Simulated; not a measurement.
## What DFT gives for MoS₂

```xyz
6
Lattice="1.5770 2.7513 -0.0022 -1.5921 2.7600 -0.0133 0.0440 -0.0354 12.4230" Properties=species:S:1:pos:R:3 pbc="T T T"
Mo   -0.0800    2.0082    3.2551
Mo    0.2207    3.3668    9.2261
S    -0.0120    1.9196    7.9293
S    -0.2325    3.7951    1.5032
S    -0.0693    1.7058   10.9653
S    -0.1526    3.4927    4.9019
```

Level: PBE, no spin polarisation; 420 eV; 7×6×2 (shifted by 0.5, 0, 0.5 steps) mesh; gaussian occupations (width 0.1177 eV); the program, fixed geometry.

Q: What is the formation energy?

A: -0.24 eV an atom against the elements' usual phases (free molecules for gases, crystals otherwise, with no correction for O₂ or N₂), so it is bound against them; other compounds may still compete. Relaxing would lower it.

Q: Which atom feels the largest force, and which way?

A: The largest is on Mo2: 12.51 eV/Å, components (-3.32, 8.03, 9.01). It makes 157° with the line to a nearest neighbour, S3 at 1.96 Å, pointing away from it.

Q: What is the character of the valence top and the conduction bottom?

A: Within 0.7 eV of the edges, the states project mainly on Mo d (52 %) and S p (42 %) below the gap and on Mo d (58 %) and S p (35 %) above it.

Q: What does the stress say?

A: The pressure is 9.0 GPa (compression positive), so with the atoms held at these fractions the cell would first expand; the forces are large, so a full relaxation may end otherwise. The principal stresses -7.9, 1.6, 33.3 GPa differ, so its shape would change too.

Q: Is there a gap, and of what kind?

A: The gap on the k mesh is 0.17 eV; the mesh may miss the band edges, so the true gap of this level can be smaller.

Origin: a cell with some sites substituted, so it need not be a known compound. Caveats: an odd or shifted mesh can miss the band edges, so this level's true gap may be smaller; atoms or cell far from equilibrium; the gap is not wide against the smearing.

Time and hardware: the run behind this (6 atoms in its input) took 17 s of wall time on 2 threads (processor not recorded). The program was a development build.
